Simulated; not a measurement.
The calculation used an electronic-structure code, DFT PBE, scalar-relativistic, plane waves, PAW. Settings: cutoff 420 eV, Γ-centred meshes spaced at most about 0.3 Å⁻¹, and about 0.25 Å⁻¹ or finer for metals (2π included), Gaussian smearing. No spin polarisation.

Temperature and zero-point effects are left out.

Two forms of Ca3Sn3N2 were relaxed alike.

A.

```xyz
8
Lattice="3.6773 0.0000 0.0000 0.0000 3.6773 0.0000 0.0000 0.0000 13.2456" Properties=species:S:1:pos:R:3 pbc="T T T"
Ca    0.0000    0.0000    0.0000
Ca    1.8387    1.8387   10.7803
Ca    1.8387    1.8387    2.4653
Sn    0.0000    0.0000    8.6830
Sn    0.0000    0.0000    4.5626
Sn    1.8387    1.8387    6.6228
N     0.0000    0.0000   10.8587
N     0.0000    0.0000    2.3869
```

B.

```xyz
8
Lattice="3.6099 0.0000 0.0000 -1.8050 3.1263 0.0000 0.0000 0.0000 16.0190" Properties=species:S:1:pos:R:3 pbc="T T T"
Ca    0.0000    0.0000    0.0000
Ca    1.8050    1.0421    2.6106
Ca    0.0000    2.0842   13.4084
Sn    0.0000    2.0842    5.6029
Sn    0.0000    0.0000    8.0095
Sn    1.8050    1.0421   10.4161
N     1.8050    1.0421   14.4577
N     0.0000    2.0842    1.5613
```

Question: Which is lower in energy, and by how much?

Answer: B is lower, by 82 meV/atom. A has space group P4/mmm (No. 123), 22.4 Å³/atom and no gap on its mesh; B has space group P-3m1 (No. 164), 22.6 Å³/atom and no gap. In A, Ca on a site of symmetry 4/mmm has 2 N at 2.39 Å and 12 Ca at 3.58–3.68 Å; around Sn on a site of symmetry 4mm lie 1 N at 2.18 Å, 4 Sn at 3.32 Å and 4 Ca at 3.34 Å; N is surrounded by 1 Sn at 2.18 Å, 1 Ca at 2.39 Å and 4 Ca at 2.60 Å; 2 more sites not described. In B, Ca on a site of symmetry -3m is surrounded by 6 N at 2.60 Å, 6 Ca at 3.34 Å and 6 Ca at 3.61 Å; Sn on a site of symmetry 3m has 3 Sn at 3.18 Å, 6 Sn at 3.61 Å, 3 Ca at 3.65 Å and 1 N at 4.04 Å; N has 3 Ca at 2.33 Å, 3 Ca at 2.60 Å, 9 N at 3.61–3.75 Å and 1 Sn at 4.04 Å; 2 more sites not described. Both come from invented guesses.

Cells relaxed within their symmetry can be saddle points.
